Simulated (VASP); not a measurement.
The system is NaVSe2.

```
CELL_PARAMETERS angstrom
1.92591 1.11192 6.99179
-1.92591 1.11192 6.99179
0.00000 -2.22385 6.99179
ATOMIC_POSITIONS crystal
Na 0.50000 0.50000 0.50000
V 0.00000 0.00000 0.00000
Se 0.26670 0.26670 0.26670
Se 0.73330 0.73330 0.73330
```

The cell comes from a database or a generator and needn't be the stable form of this composition.

Base run:

```yaml
Program: VASP 6.6.1
Functional: PBE
Potentials_or_basis: VASP PAW PBE potentials, release 64 (Na_pv, V_sv, Se)
Cutoff: 520 eV
k_mesh: 6 × 6 × 6
Occupations: gaussian, width 0.05 eV
Spin: collinear spin, ferromagnetic start
Starting_moments: "[0.0, 2.0, 0.0, 0.0] μB"
```

Its results: pressure -2.5 GPa; largest force 0.045 eV/Å.

Task: The run is repeated on the same cell with these changes: further incar settings from ALGO = Fast; EDIFF = 1e-06 to ALGO = Normal; EDIFF = 1e-06; fixed moment from none to 0 μB. What comes out?

Result: Pressure -5.0 GPa; largest force 0.015 eV/Å.

Caveats: the moment is held away from its start (some runs); the total moment is fixed, so each spin has its own Fermi level (some runs).

Of two timed runs behind this (PBE single point; inputs of 4 atoms), the shorter needed 6.3 min of wall time and the longer 9.6 min, on one MPI rank of Intel Xeon Platinum 8488C (Sapphire Rapids). Launch command: `mpirun -np 1 vasp_std > vasp.out`. The hosts were shared with other jobs.
